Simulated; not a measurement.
The alloy (Hf,Si)O2 on the anatase lattice, x the share of Si, all cells relaxed with r2SCAN. All cells are spin-unpolarised, without nuclear motion, and some may be hypothetical.

End members: HfO2 (x = 0) with 14.01 Å³ an atom and an HSE06 gap of 6.13 eV (M → Γ); SiO2 (x = 1) with 8.53 Å³ and 8.38 eV ((-0.005, -0.005, 0.432) → Γ). An ordered cell: HfSiO4 (C2/m, 12 atoms, x = 0.500).

**What volume does Vegard's law give at x = 0.500, and how far is the ordered cell from it?** Lengths go as V^(1/3): 2.4107 and 2.0432 Å at the ends, so (1 − x) × 2.4107 + x × 2.0432 = 2.2270 Å and V = 11.04 Å³ an atom. The relaxed cell has 11.14 Å³, +0.9 % from Vegard's value.

**The HSE06 gap of that cell is 5.98 eV ((0.260, -0.271, -1/2)). What bowing does it imply?** The straight line gives (1 − x) × 6.13 + x × 8.38 = 7.255 eV, so b = (7.255 − 5.98)/(x(1 − x)) = +1.275/0.2500 = 5.10 eV. The ends have their edges at different points, so this b mixes valleys. It belongs to this ordering; a random alloy can bow more or less.

**Use that b to estimate the gap at x = 0.250.** E_g ≈ 6.69 − 5.10 × 0.1875 = 5.74 eV. The ordered cell Hf3SiO8 (Cm, 12 atoms, x = 0.250) has 5.68 eV, -0.06 eV from the estimate; orderings and meshes differ from cell to cell.

**Use that b to estimate the gap at x = 0.750.** E_g ≈ 7.82 − 5.10 × 0.1875 = 6.86 eV. The ordered cell HfSi3O8 (Cm, 12 atoms, x = 0.750) has 6.40 eV, -0.46 eV from the estimate; orderings and meshes differ from cell to cell.

The runs are scalar-relativistic, without spin-orbit coupling.

Where an edge lies off the special points, it is a point of the mesh or the k point where a search put PBE's edge or least direct gap, reused for the other functionals, whose own edges may lie a little apart.

Coordinates of k points refer to the reciprocal vectors of the primitive cell of the runs.

The meshes of the hybrids are coarse, so their gaps aren't converged to the digits shown.

Run times: 20 timed runs behind this (inputs of 6 to 12 atoms) took 4 s to 1.9 min of wall time each (median 35 s), on 2 threads of AMD EPYC 7R13 (Zen 3), plus one NVIDIA H100 GPU for 14 of the runs. Of these: PBE band structure (5 runs), 4 to 13 s each on 2 threads, plus one NVIDIA H100 GPU for 3 of the runs; HSE06 single point (5 runs), 39 to 88 s each on one NVIDIA H100 GPU, with 2 threads. This isn't a like-for-like benchmark. The hosts were shared, and the program was a development build.
